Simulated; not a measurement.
Rocksalt KH (r2SCAN geometry), in the program:

```yaml
crystal:
  lattice:
    - [0.00000, 2.82911, 2.82911]
    - [2.82911, 0.00000, 2.82911]
    - [2.82911, 2.82911, 0.00000]
  atoms:
    - { symbol: K, position: [0.00000, 0.00000, 0.00000] }
    - { symbol: H, position: [0.50000, 0.50000, 0.50000] }
```

G0W0@PBE with 170 empty bands, a screening cutoff of 140 eV and a 4×4×4 mesh (PAW, contour deformation) gives 5.811 eV over the mesh points, from a PBE gap of 3.437 eV; it sums over 175 bands with 169 plane waves in the screening and a wave cutoff of 420 eV. G0W0 values are finite-basis, finite-mesh values. Calculated for a static, non-magnetic cell.

Q: Estimate the gap with starting point r2SCAN.

A: 6.167 eV (+0.356 eV), from a Kohn-Sham gap of 3.878 eV.

Q: Estimate the gap with empty bands 73, screening cutoff 80 eV.

A: 5.716 eV (-0.095 eV), from a Kohn-Sham gap of 3.437 eV.

Q: Estimate the gap with empty bands 312, screening cutoff 210 eV.

A: 5.846 eV (+0.035 eV), from a Kohn-Sham gap of 3.437 eV.

Time and hardware: 4 timed runs behind this (inputs of 2 atoms) took 9.8 s to 1.8 min of wall time each, on 2 threads (processor not recorded). Launch command: `dft run input.yaml --threads 2 --pin off --max-ram 3686MiB --backend cpu --events-out ev --progress --plain --runs-dir out`. The program was a development build.
